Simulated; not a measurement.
Theory: DFT PBE, scalar-relativistic, plane waves, PAW. Settings: cutoff 420 eV, Γ-centred meshes spaced at most about 0.3 Å⁻¹, and about 0.25 Å⁻¹ or finer for metals (2π included), Gaussian smearing. Collinear spin in cells that started with moments and kept them past the coarse steps, no spin elsewhere.

These are static total energies at zero pressure.

Two forms of Mn2C were relaxed alike.

1. (site moments Mn 2.0 (×2); C -0.1 μB) Space group Fm-3m (No. 225), cubic, a = 4.906 Å. Mn is surrounded by 4 C at 2.12 Å and 6 Mn at 2.45 Å; around C lie 8 Mn at 2.12 Å.

2. (site moments Mn 2.0 (×2); C -0.1 μB) Space group P4/mmm (No. 123), tetragonal, a = 3.424 Å, c = 2.544 Å. Mn has 4 C at 2.13 Å and 6 Mn at 2.42–2.54 Å; C has 8 Mn at 2.13 Å and 2 C at 2.54 Å.

Question: Which is lower in energy, and by how much?

Answer: Cell 1 is lower, by 210 meV/atom. Cell 1 has the anti-fluorite type, space group Fm-3m (No. 225), 9.8 Å³/atom and no gap on its mesh; cell 2 has space group P4/mmm (No. 123), 9.9 Å³/atom and no gap. Even the lower one lies +0.19 eV/atom against the reference forms of the elements (uncorrected), so neither is stable at this level. Both come from invented guesses.

Another magnetic order may lie lower. Cells relaxed within their symmetry can be saddle points.

Of two of the runs behind this (PBE cell relaxation; inputs of 3 atoms), the shorter needed 42 s of wall time and the longer 2.7 min, on one thread of Intel Xeon Platinum 8488C (Sapphire Rapids). Launch command: `dft run input.yaml --threads 1 --pin off --max-ram 2560MiB --backend cpu --events-out ev --progress --plain --runs-dir out`. The hosts were shared, and the program was a development build.
